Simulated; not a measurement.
**LiAlO2 (R-3m): G0W0 and the choice of datasets**

```xyz
4
Lattice="1.3510 0.7800 4.5677 -1.3510 0.7800 4.5677 0.0000 -1.5600 4.5677" Properties=species:S:1:pos:R:3 pbc="T T T"
Al    0.0000    0.0000    0.0000
Li    0.0000    0.0000    6.8515
O     0.0000    0.0000    3.4258
O     0.0000    0.0000   10.2773
```

Held fixed:

```
orbitals        : PBE
k mesh          : 4×4×4
empty bands     : 186
response cutoff : 200 eV
frequencies     : plasmon pole, fitted at 0 and 27.64i eV
q → 0 term      : analytic weight of Carrier, Rohra and Görling
band sums       : cut at the band count
```

The gap is read direct at Γ, linearised, between the Kohn-Sham band edges among the points solved. The direct gap is read between the top filled and lowest empty Kohn-Sham band at Γ.

Taking all-electron, 3300 eV as the reference, which of the others (hard PAW, 700 eV; hand-made PAW, accurate, 1050 eV; hand-made PAW, 930 eV; JTH PAW, 700 eV; soft PAW (1st gen.), 420 eV; norm-conserving, 1240 eV) gives the gap farthest from it?

Farthest from all-electron, 3300 eV in the G0W0 gap: norm-conserving, 1240 eV (-0.25 eV). The nearest differs by 0.005 eV.

```
           datasets, wave cutoff  KS gap (eV)  G0W0 gap (eV)  direct at Γ (eV)
           all-electron, 3300 eV         6.71           9.57              9.57
                hard PAW, 700 eV         6.71           9.58              9.58
hand-made PAW, accurate, 1050 eV         6.71           9.59              9.59
           hand-made PAW, 930 eV         6.71           9.59              9.59
                 JTH PAW, 700 eV         6.68           9.54              9.54
     soft PAW (1st gen.), 420 eV         6.71           9.61              9.61
        norm-conserving, 1240 eV         6.70           9.32              9.32
```

The cell is a model at fixed atoms and needn't be the relaxed known crystal. Soft PAW datasets can miss an all-electron G0W0 gap by more than 5 %. With norm-conserving pseudopotentials the core–valence exchange is only approximate, which can shift gaps by tenths of an eV and RPA lattice constants by most of a per cent. The mesh is coarse, so these are values at the stated settings, not converged ones. Band sums or response are cut, so the gap isn't at its basis limit. The gap is read on the mesh, and the crystal's band edges can lie off it.
